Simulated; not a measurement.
## Th₂Si (antifluorite structure)

Level of theory: DFT, PBEsol, scalar-relativistic, no spin polarisation; plane waves to 420 eV with PAW datasets, 8×8×8 k-mesh, Gaussian smearing of 0.05 eV; PAW files: the program's generated set soft_2.

```
Th Si
1.0
     0.00000    3.47647    3.47647
     3.47647    0.00000    3.47647
     3.47647    3.47647    0.00000
Th Si
2 1
Cartesian
  1.7382 1.7382 1.7382
  5.2147 5.2147 5.2147
  0.0000 0.0000 0.0000
```

The structure was built from a prototype; whether the compound forms in it isn't claimed.

Cell and atoms are those of this level's equilibrium.

The cell has space group Fm-3m (read at 0.01 Å). In it the stress is -0.02, -0.02, -0.02, 0.00, 0.00, 0.00 GPa and the largest force component 0.000 eV/Å. Each change below starts from this cell, without further relaxation. Stress is in GPa, positive in compression, in the order xx, yy, zz, yz, xz, xy; energies are counted from the cell above and are free energies with the smearing's entropy, which match forces and stress in a metal.

**Question.** What happens when atom 1 (Th) is moved by 0.08 Å along x?

**Answer.** The energy changes by 27.4 meV per cell, and the force on it along the shift is -0.686 eV/Å (−F/u = 8.57 eV/Å²). Stress: 0.08, 0.07, 0.07, -0.99, 0.00, 0.00.
```
atom  Fx (eV/Å)     Fy     Fz
 Th1     -0.686  0.000  0.000
 Th2      0.386  0.000  0.000
 Si3      0.300  0.000  0.000
```
In a harmonic crystal the energy would rise by −½F·u = ½ × 8.57 × 0.08² eV = 27.4 meV, which matches.

**Question.** What stress follows from an engineering strain of 1 % in xz, atoms carried along?

**Answer.** -0.01, -0.01, -0.01, 0.00, -0.21, 0.00 GPa; the energy changes by 0.5 meV per cell.
```
atom  Fx (eV/Å)      Fy     Fz
 Th1      0.000  -0.064  0.000
 Th2      0.000   0.064  0.000
 Si3      0.000   0.000  0.000
```
The change of the stress over the strain gives a clamped-atom stiffness of about 21 GPa for this component.

For elements this heavy, spin–orbit coupling would shift levels and gaps; it isn't included here.

Timing: 3 timed runs behind this (PBEsol single point; inputs of 3 atoms) took 1.9 to 3.9 s of wall time each, on 4 threads of Intel Xeon 6975P-C (Granite Rapids). Launch command: `dft run input.yaml --threads 4 --pin off --max-ram 4096MiB --backend cpu --events-out ev --progress --plain --runs-dir out`. The hosts were shared, and the program was a development build.
